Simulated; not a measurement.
Settings compared: YTl

Input:

```yaml
crystal:
  lattice:
    - [3.85914, 0.0, 0.0]
    - [0.0, 3.85914, 0.0]
    - [0.0, 0.0, 3.85914]
  atoms:
    - { symbol: Tl, position: [0.0, 0.0, 0.0] }
    - { symbol: "Y", position: [0.5, 0.5, 0.5] }
  symmetry: { tolerance: 0.0003 }
kpoints:
  mp_grid: { grid: [5, 5, 5], shift: [0, 0, 0] }
magnetization:
  spin_polarized: false
scf:
  occupations: { method: fermi_dirac, width: 0.0215 }
hamiltonian:
  pseudopotentials: { kind: paw }
  xc: pbe
basis:
  ecutwfc: 420
output:
  forces: true
  stress: true
  eigenvalues: true
```

The command:

```bash
dft run input.yaml --threads 1 --pin off --max-ram 2560MiB --backend cpu --events-out ev --progress --plain --runs-dir out
```

Origin of the cell: a known structure type with other elements, at an estimated volume, so it need not be a known compound.

Output of this run (shortened):

```
Pseudopotentials: kind: paw
Pseudopotential: Tl, paw, valence charge 13, recommended cutoff 420 eV (normal), Tl.paw
Pseudopotential: Y, paw, valence charge 11, recommended cutoff 420 eV (normal), Y.paw
Functional definition: PBE
  exchange = pbe_x(kappa = kappa, mu = beta*pi^2/3)
  correlation = pbe_c(beta = beta)
Crystal: 2 atoms, lattice volume = 57.474 Å³
Basis set: ecut = 420 eV, 1141 PW (Γ), exchange–correlation on 54×54×54 points (8 copies of the dense FFT grid, shifted against one another)
Bands: 16, of which v1, the nominal top of the filled ones, is band 12 counted from 1 (11 counted from 0)
Symmetry: 48 space group operations
Space group: Pm-3m (ITA 221), of the structure as read, at distance tolerance 1.2e-3 Å
k-points: 10 of 125
[… 4 lines left out …]
Initial density: superposition of atomic densities (neutral atoms: chi_scale 0, normalization atom), corrected by the library's trained network
Functional: x = pbe(κ = 0.804, μ = 0.219515), c = pbe(β = 0.066725)
SCF iter   1: F=—  HF=-15293.587156 eV  Δρ=2.21e-3  dr2=1.83e-3
SCF iter   2: F=—  HF=-15293.586796 eV  Δρ=1.33e-3  dr2=7.12e-4
SCF iter   3: F=—  HF=-15293.586940 eV  Δρ=3.23e-4  dr2=8.06e-5
SCF iter   4: F=—  HF=-15293.586931 eV  Δρ=1.57e-4  dr2=1.47e-5
SCF iter   5: F=—  HF=-15293.586930 eV  Δρ=2.11e-5  dr2=1.82e-7
SCF iter   6: F=-15293.586930 eV  HF=-15293.586930 eV  Δρ=4.77e-6  dr2=1.54e-8
SCF 1 converged in 6 iterations: F = -15293.586930 eV  dr2 = 1.54e-8
SCF converged after 6 iterations
Free energy (F): -15293.586930 eV
Harris-Foulkes:  -15293.586930 eV  (|F-HF|=8.59e-9)
Internal energy: -15293.584016 eV  (E = F + TS)
E sigma→0 (E₀):  -15293.585473 eV
Entropy (-TS):   -0.002914 eV (-1.457 meV/atom)
Fermi energy:    10.748955 eV
--- Per-component energies (eV) ---
  E_band       = -97.470888
  E_kinetic    = 638.757809
  E_local      = -1448.630437  (includes V_loc(G=0)·N_el)
  E_nonlocal   = 365.798360
  E_hartree    = 507.930886
  E_xc         = -403.393865
  E_vxc        = -340.716541  (∫ρ·V_xc dr)
  E_paw        = -12991.060964  (= ΣΔE_a)
  E_vpaw       = -328.541740  (= ΣTr[D̂ρ^β])
  E_aug_tail   = 0.000036  (compensation charges beyond the density's cutoff)
  E_ewald      = -1962.985841
  E_smearing   = -0.002914  (= −TS)
  Σ components = -15293.586930   (vs F -15293.586930, Δ=0.00e0)
--- Forces (eV/Å), atoms counted from 1 ---
  atom   1  Tl    -0.000000     0.000000     0.000000
  atom   2  Y      0.000000    -0.000000    -0.000000
  max |Σ_I F_I| component: 0.0 eV/Å
--- Stress (GPa, compression-positive) ---
       -1.974958       0.000000       0.000000
        0.000000      -1.974958       0.000000
        0.000000       0.000000      -1.974958
  P = ⅓ Tr σ = -1.9750 GPa (-19.750 kbar)
```

The same input was run again with these changes:

1. `hamiltonian.hubbard` default → { sites: [{ species: "Y", l: d, u_eff: 1.0 }], double_counting: fll }
2. `kpoints.mp_grid.grid` [5, 5, 5] → [4, 4, 4]; `scf.occupations.width` 0.0215 → default; `scf.occupations.method` fermi_dirac → tetrahedron_uncorrected
3. `scf.n_extra_bands` default → 8; `scf.initial_density.chi_scale` default → 0.3
4. `kpoints.mp_grid.grid` [5, 5, 5] → [2, 2, 2]

```
 run        end  SCF iterations  P (GPa)  max force component (eV/Å)  gap on mesh (eV)  moment (μB)  ΔE(σ→0) (meV/atom)
base  converged               6    -1.97                       0.000              none            –                   0
   1  converged               7    -0.99                       0.000              none            –                   –
   2  converged               6    -2.76                       0.000              none            –               71.87
   3  converged               8    -1.97                       0.000              none            –                0.00
   4  converged               6    -1.34                       0.000              none            –             -284.93
```

Energies are compared only where functional, datasets, charge and starting cell are the same.

Not properties of the system: run 2 (too coarse or loose: `kpoints.mp_grid.grid` = [4, 4, 4]), run 4 (too coarse or loose: `kpoints.mp_grid.grid` = [2, 2, 2]).

Caveats of the base run: no spin-orbit coupling, though heavy elements are present; the k mesh is coarse if the cell is a metal.

The base run took 0.6 s on 1 thread of AMD EPYC 7R13 Processor (Zen 3), on a shared host, peak memory 0.35 GiB, from the program's own first density.
